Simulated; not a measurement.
Level of theory: DFT PBE, scalar-relativistic, plane waves, PAW. All cells share a 420 eV cutoff and Γ-centred k meshes spaced at most about 0.3 Å⁻¹ (about 0.25 or finer for metals, 2π included). No spin polarisation.

Temperature and zero-point effects are left out.

Two forms of Cd₂Se₃ were relaxed alike.

A.

```cif
data_structure
_symmetry_space_group_name_H-M 'P-3m1'
_symmetry_Int_Tables_number 164
_cell_length_a 4.0028
_cell_length_b 4.0028
_cell_length_c 8.7500
_cell_angle_alpha 90.000
_cell_angle_beta 90.000
_cell_angle_gamma 120.000
_cell_volume 121.41
loop_
_atom_site_label
_atom_site_type_symbol
_atom_site_symmetry_multiplicity
_atom_site_Wyckoff_symbol
_atom_site_fract_x
_atom_site_fract_y
_atom_site_fract_z
_atom_site_occupancy
Cd1 Cd 2 d 0.66667 0.33333 0.80272 1
Se1 Se 2 d 0.66667 0.33333 0.36813 1
Se2 Se 1 a 0.00000 0.00000 0.00000 1
```

B.

```cif
data_structure
_symmetry_space_group_name_H-M 'Pn-3m:1'
_symmetry_Int_Tables_number 224
_cell_length_a 6.5674
_cell_length_b 6.5674
_cell_length_c 6.5674
_cell_angle_alpha 90.000
_cell_angle_beta 90.000
_cell_angle_gamma 90.000
_cell_volume 283.26
loop_
_atom_site_label
_atom_site_type_symbol
_atom_site_symmetry_multiplicity
_atom_site_Wyckoff_symbol
_atom_site_fract_x
_atom_site_fract_y
_atom_site_fract_z
_atom_site_occupancy
Cd1 Cd 4 b 0.25000 0.25000 0.25000 1
Se1 Se 6 d 0.00000 0.50000 0.50000 1
```

Question: Which is lower in energy, and by how much?

Answer: A is lower, by 44 meV/atom. A has space group P-3m1 (No. 164), 24.3 Å³/atom and no gap on its mesh; B has space group Pn-3m (No. 224), 28.3 Å³/atom and no gap. In A, Cd is surrounded by 6 Se at 2.75–2.88 Å; around Se on a site of symmetry 3m lie 3 Cd at 2.75 Å; Se on a site of symmetry -3m is surrounded by 6 Cd at 2.88 Å. In B, Cd is surrounded by 6 Se at 2.84 Å; Se has 4 Cd at 2.84 Å and 4 Se at 3.28 Å. Both come from invented guesses. The lowest form computed isn't among them: it has space group R-3m (No. 166), 26.0 Å³/atom and lies 177 meV/atom below the best shown.

No dispersion correction is applied, so the spacing and binding between layers, chains or molecules are poorly described (P-3m1), and this can change margins and order among such cells. Cells relaxed within their symmetry can be saddle points. Some structure types and database cells were kept out of the candidates from the start, so a known form may be missing.
